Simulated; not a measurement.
HfO2 (1T monolayer) at its r2SCAN geometry, run at 3 levels of theory. No magnetic order. The prototype was imposed, so other structures may be more stable.

The HSE06 input:
```yaml
crystal:
  lattice:
    - [3.2321256661, 0.0, 0.0]
    - [-1.6160628331, 2.7991029351, 0.0]
    - [0.0, 0.0, 29.2760023432]
  atoms:
    - { symbol: Hf, position: [0.0, 0.0, 0.3074190217] }
    - { symbol: O, position: [0.3333333333, 0.6666666667, 0.3401971081] }
    - { symbol: O, position: [0.6666666667, 0.3333333333, 0.2746409353] }
  periodic: [true, true, false]
kpoints:
  mp_grid: { grid: [6, 6, 1] }
  band_path:
    path:
      - [0.0, 0.0, 0.0]
      - [0.5, 0.0, 0.0]
      - [0.3333333333, 0.3333333333, 0.0]
      - [0.166667, 0.166667, 0.0]
      - [0.0, 0.5, 0.0]
      - [0.3, 0.0, 0.0]
    npoints: 1
hamiltonian:
  xc: hse06
scf:
  occupations: { method: fixed }
  n_extra_bands: 4
output:
  forces: true
  stress: true
  eigenvalues: true
  write_density: true
  write_potential: true
  elf: true
  volumetric_format: npy
```

Main results, then, where recorded, the levels near the gap in eV from the Fermi energy (columns number the bands from 0), one row a point of the path (Γ, M, K, K–Γ (0.50), M, Γ–M (0.60)):
```
Crystal: 3 atoms, lattice volume = 264.862 Å³
Symmetry: 12 space group operations
Space group: P-3m1 (ITA 164)
```
```
Basis set: ecut = 420 eV, 5269 PW (Γ)
k-points: 7 of 36
SCF 1 stopped early in 3 iterations: F = -16860.988710 eV  dr2 = 1.74e-4
Exchange kernel: α = 0.2500, screened, ω = 0.2079 Å⁻¹, Wigner–Seitz truncation, v(0) = 1044.8367 eV·Å³, q-mesh 6×6×1
SCF 2 stopped early in 7 iterations: F = -16861.080543 eV  dr2 = 2.17e-6
hybrid outer 1: dexx = +1.910e-2 eV, tail = 1.01e-3 eV
SCF 3 converged in 5 iterations: F = -16861.080029 eV  dr2 = 3.92e-10
hybrid outer 2: dexx = +2.010e-6 eV, tail = 1.46e-7 eV, Δε = 9.55e-3 eV, ΔF = 7.28e-3 eV/Å
SCF 4 converged in 2 iterations: F = -16861.080029 eV  dr2 = 3.90e-10
hybrid outer 3: dexx = +1.601e-9 eV, tail = 1.25e-9 eV, Δε = 1.06e-4 eV, ΔF = 4.23e-5 eV/Å
Free energy (F): -16861.080029 eV
Fermi energy:    -8.958774 eV
--- Forces (eV/Å), atoms counted from 1 ---
  atom   1  Hf      0.00000      0.00000      0.00000
  atom   2  O       0.00000      0.00000    -0.09656
  atom   3  O       0.00000      0.00000      0.09656
--- 2D stress c σ (N/m, compression-positive) ---
        0.124146       0.000000       0.000000
        0.000000       0.124146       0.000000
        0.000000       0.000000       0.000000
  P = ½ c Tr σ = 0.1241 N/m
```
```tsv
band_14	band_15	band_16	band_17	band_18	band_19	band_20	band_21
-3.937	-3.509	-0.655	-0.234	-0.234	6.934	6.934	7.214
-2.776	-1.990	-1.380	-1.068	-0.437	6.606	7.888	9.128
-3.082	-3.082	-1.190	-1.190	-0.720	6.828	8.299	8.299
-3.313	-3.018	-1.579	-1.307	0.000	7.308	7.504	8.555
-2.776	-1.990	-1.380	-1.068	-0.437	6.606	7.888	9.128
-3.068	-2.896	-1.678	-0.988	-0.088	6.740	8.186	8.467
```

HSE06 gives an indirect gap of 6.61 eV, from K–Γ (0.50 of the way from K) to M; the least direct gap is 6.83 eV at Γ–M (0.60 of the way from Γ).

**Question.** In the first input these blocks are replaced (the band path and keys that only write files left aside):
```yaml
scf:
  occupations: { method: fixed }
  n_extra_bands: 8
magnetization:
  noncollinear: true
  spin_orbit: true
output:
  eigenvalues: true
```
What comes out?

**Answer.**
```
Basis set: ecut = 420 eV, 5269 PW (Γ)
k-points: 7 of 36
SCF 1 stopped early in 5 iterations: F = -16879.610140 eV  dr2 = 9.62e-5
Exchange kernel: α = 0.2500, screened, ω = 0.2079 Å⁻¹, Wigner–Seitz truncation, v(0) = 1044.8367 eV·Å³, q-mesh 6×6×1
SCF 2 stopped early in 7 iterations: F = -16863.061698 eV  dr2 = 1.33e-6
hybrid outer 1: dexx = +1.913e-2 eV, tail = 1.00e-3 eV
SCF 3 converged in 4 iterations: F = -16863.061188 eV  dr2 = 3.06e-8
hybrid outer 2: dexx = +1.755e-6 eV, tail = 2.29e-7 eV, Δε = 8.06e-3 eV
Free energy (F): -16863.061188 eV
Fermi energy:    -8.957205 eV
```
```tsv
band_28	band_29	band_30	band_31	band_32	band_33	band_34	band_35	band_36	band_37	band_38	band_39	band_40	band_41	band_42	band_43
-3.919	-3.919	-3.511	-3.511	-0.656	-0.656	-0.330	-0.330	-0.149	-0.149	6.899	6.899	6.954	6.954	7.243	7.243
-2.777	-2.777	-2.055	-2.055	-1.382	-1.382	-1.050	-1.050	-0.417	-0.417	6.601	6.601	7.897	7.897	9.141	9.141
-3.174	-3.174	-2.918	-2.918	-1.201	-1.201	-1.186	-1.186	-0.707	-0.707	6.826	6.826	8.194	8.194	8.423	8.423
-3.297	-3.297	-3.014	-3.014	-1.609	-1.609	-1.280	-1.280	0.000	0.000	7.271	7.271	7.530	7.530	8.572	8.572
-2.777	-2.777	-2.055	-2.055	-1.382	-1.382	-1.050	-1.050	-0.417	-0.417	6.601	6.601	7.897	7.897	9.141	9.141
-3.082	-3.082	-2.895	-2.895	-1.691	-1.691	-0.981	-0.981	-0.086	-0.086	6.737	6.737	8.151	8.151	8.512	8.512
```
The HSE06+SOC gap is indirect, 6.60 eV (K–Γ (0.50 of the way from K) to M), below the direct gap of 6.82 eV at Γ–M (0.60 of the way from Γ).

PBE0. Against the first input these blocks differ (the band path and keys that only write files left aside):
```yaml
hamiltonian:
  xc: pbe0
```

```
Basis set: ecut = 420 eV, 5269 PW (Γ)
k-points: 7 of 36
SCF 1 stopped early in 3 iterations: F = -16860.987642 eV  dr2 = 1.74e-4
Exchange kernel: α = 0.2500, full range, Wigner–Seitz truncation, v(0) = 15091.6780 eV·Å³, q-mesh 6×6×1
SCF 2 stopped early in 7 iterations: F = -16858.944380 eV  dr2 = 3.61e-6
hybrid outer 1: dexx = +2.492e-2 eV, tail = 1.09e-3 eV
SCF 3 converged in 6 iterations: F = -16858.943968 eV  dr2 = 1.57e-10
hybrid outer 2: dexx = +2.215e-6 eV, tail = 2.83e-7 eV, Δε = 1.10e-2 eV, ΔF = 1.10e-2 eV/Å
SCF 4 converged in 2 iterations: F = -16858.943968 eV  dr2 = 6.97e-10
hybrid outer 3: dexx = +2.265e-9 eV, tail = 2.01e-9 eV, Δε = 1.33e-4 eV, ΔF = 2.77e-5 eV/Å
Free energy (F): -16858.943968 eV
Fermi energy:    -9.360222 eV
--- Forces (eV/Å), atoms counted from 1 ---
  atom   1  Hf      0.00000      0.00000      0.00000
  atom   2  O       0.00000      0.00000    -0.09141
  atom   3  O       0.00000      0.00000      0.09141
--- 2D stress c σ (N/m, compression-positive) ---
        0.185028       0.000000       0.000000
        0.000000       0.185028       0.000000
        0.000000       0.000000       0.000000
  P = ½ c Tr σ = 0.1850 N/m
```
```tsv
band_14	band_15	band_16	band_17	band_18	band_19	band_20	band_21
-3.956	-3.533	-0.663	-0.223	-0.223	7.707	7.707	7.962
-2.792	-2.000	-1.396	-1.065	-0.437	7.381	8.668	9.911
-3.102	-3.102	-1.198	-1.198	-0.723	7.601	9.082	9.082
-3.332	-3.033	-1.591	-1.311	0.000	8.087	8.282	9.338
-2.792	-2.000	-1.396	-1.065	-0.437	7.381	8.668	9.911
-3.083	-2.912	-1.692	-0.987	-0.089	7.513	8.969	9.250
```

With PBE0 the valence top lies at K–Γ (0.50 of the way from K) and the conduction bottom at M, 7.38 eV higher; the smallest vertical gap, at Γ–M (0.60 of the way from Γ), is 7.60 eV. The mean stress, +0.2 N/m, is small, and the program warns that its thresholds are loose for a hybrid's stress.

Totals of different functionals, or with and without spin-orbit coupling, can't be compared.

Only the levels marked +SOC include spin-orbit coupling.

The meshes of the hybrids are coarse, so their gaps aren't converged to the digits shown.

For some runs the program warns that the potential is rough where the density is thin, which bears on empty states near the vacuum.

Cost: 6 timed runs behind this (inputs of 3 atoms) took 4.3 to 73 s of wall time each (median 52 s), on 2 threads of AMD EPYC 7R13 (Zen 3), plus one NVIDIA H100 GPU for 5 of the runs. Of these: PBE band structure, 4.3 s on 2 threads; r2SCAN relaxation, 28 s on one NVIDIA H100 GPU, with 2 threads; PBE relaxation, 45 s on one NVIDIA H100 GPU, with 2 threads; PBE0 single point, 59 s on one NVIDIA H100 GPU, with 2 threads; HSE06 single point, 73 s on one NVIDIA H100 GPU, with 2 threads. The times give a sense of scale, and aren't a controlled comparison. The hosts were shared, and the program was a development build.
